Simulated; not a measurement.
YCu:

```
CELL_PARAMETERS angstrom
0.00000 2.87800 2.87800
2.87800 0.00000 2.87800
2.87800 2.87800 0.00000
ATOMIC_POSITIONS crystal
Y 0.50000 0.50000 0.50000
Cu 0.00000 0.00000 0.00000
```

The cell was built by a generator and needn't be a form met in nature.

Base run:

```yaml
Program: an electronic-structure code
Functional: PBE
Potentials_or_basis: built-in PAW
Cutoff: "420 eV (not typed: the program's choice for these potentials)"
k_mesh: 8 × 8 × 8
Occupations: fermi-dirac, width 0.05 eV
Spin: no spin polarisation
```

Its results: band gap on the k mesh none (metal or under the smearing width); pressure 0.0 GPa.

Task: The run is repeated on the same cell with these changes: functional from PBE to LDA. What comes out?

Result: Band gap on the k mesh none (metal or under the smearing width); pressure -5.2 GPa.

LDA binds more tightly than PBE, so the same cell stands under less pressure.

Caveats: the PAW data sets come from PBE, with cores solved anew for the run's functional, which leaves a small shift of forces and pressure (some runs).

Wall-clock times with 2 atoms in the input: PBE band structure, 1.8 s; LDA band structure, 2.5 s. They ran on 2 threads of Arm Neoverse V2. The times give a sense of scale, and aren't a controlled comparison. The hosts were shared, and the program was a development build.
